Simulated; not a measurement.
NbP: reading a single point

```xyz
4
Lattice="2.5842 2.5842 0.0000 -2.5842 2.5842 0.0000 0.0000 0.0000 5.1684" Properties=species:S:1:pos:R:3 pbc="T T T"
Nb    0.0000    0.0000    0.0000
Nb    0.0000    2.5842    2.5842
P     0.0000    0.0000    2.5842
P     0.0000    2.5842    0.0000
```

The numbers come from plane-wave PAW DFT: r2SCAN, collinear spin, 500 eV, 7×7×5 Γ-centred k points, gaussian occupations (width 0.0386 eV). Nothing was relaxed.

No atom carries over 0.3 μB, and the net moment is 0.33 μB a cell; the state need not be the lowest.

Formation energy: -0.67 eV an atom against the elements' usual phases (free molecules for gases, crystals otherwise, with no correction for O₂ or N₂), so it is bound against them; other compounds may still compete. Relaxing would lower it.
Electronic structure: It is a metal, with about 3.2 states/eV a cell as the mean within 0.25 eV of the Fermi level, mostly Nb d (82 %).
Charges: Bader charges in e: Nb +1.42, P -1.42. In the mean Nb gives up most and P takes most.
Stress: The pressure is -9.2 GPa (compression positive), so with the atoms held at these fractions the cell would first shrink. The principal stresses -9.6, -9.6, -8.5 GPa differ, so its shape would change too.

Origin: a known structure type with other elements, at an estimated volume, so it need not be a known compound.

Cost: 36 s on 1 thread of AMD EPYC 9R45 (Zen 5) (shared host), peak memory 0.67 GiB (start from a saved density). The time holds forces, stress, Bader, DOS, bands, ELF.
